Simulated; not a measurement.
Level of theory: DFT PBE, scalar-relativistic, plane waves, PAW. All cells share a 420 eV cutoff and Γ-centred k meshes spaced at most about 0.3 Å⁻¹ (about 0.25 or finer for metals, 2π included). No spin polarisation.

All energies are static (0 K, no zero-point motion).

Compare these two cells of Lu₄Pd, each relaxed at this level.

A.

```cif
data_structure
_symmetry_space_group_name_H-M 'Im-3m'
_symmetry_Int_Tables_number 229
_cell_length_a 6.6755
_cell_length_b 6.6755
_cell_length_c 6.6755
_cell_angle_alpha 90.000
_cell_angle_beta 90.000
_cell_angle_gamma 90.000
_cell_volume 297.48
loop_
_atom_site_label
_atom_site_type_symbol
_atom_site_symmetry_multiplicity
_atom_site_Wyckoff_symbol
_atom_site_fract_x
_atom_site_fract_y
_atom_site_fract_z
_atom_site_occupancy
Lu1 Lu 8 c 0.25000 0.25000 0.75000 1
Pd1 Pd 2 a 0.00000 0.00000 0.00000 1
```

B.

```cif
data_structure
_symmetry_space_group_name_H-M 'Pm-3m'
_symmetry_Int_Tables_number 221
_cell_length_a 5.3479
_cell_length_b 5.3479
_cell_length_c 5.3479
_cell_angle_alpha 90.000
_cell_angle_beta 90.000
_cell_angle_gamma 90.000
_cell_volume 152.95
loop_
_atom_site_label
_atom_site_type_symbol
_atom_site_symmetry_multiplicity
_atom_site_Wyckoff_symbol
_atom_site_fract_x
_atom_site_fract_y
_atom_site_fract_z
_atom_site_occupancy
Lu1 Lu 3 c 0.00000 0.50000 0.50000 1
Lu2 Lu 1 a 0.00000 0.00000 0.00000 1
Pd1 Pd 1 b 0.50000 0.50000 0.50000 1
```

Question: Which is lower in energy, and by how much?

Answer: B is lower, by 176 meV/atom. A has space group Im-3m (No. 229), 29.7 Å³/atom and no gap on its mesh; B has space group Pm-3m (No. 221), 30.6 Å³/atom and no gap. Counting all near atoms (those within 1.25 times the shortest distance at each site; a plus sign parts nearer from farther groups; a slash parts the counts of unlike sites), A has Lu 2+6, Pd 8 and B has Lu 2/12+8, Pd 6. Both come from invented guesses.

Cells relaxed within their symmetry can be saddle points.
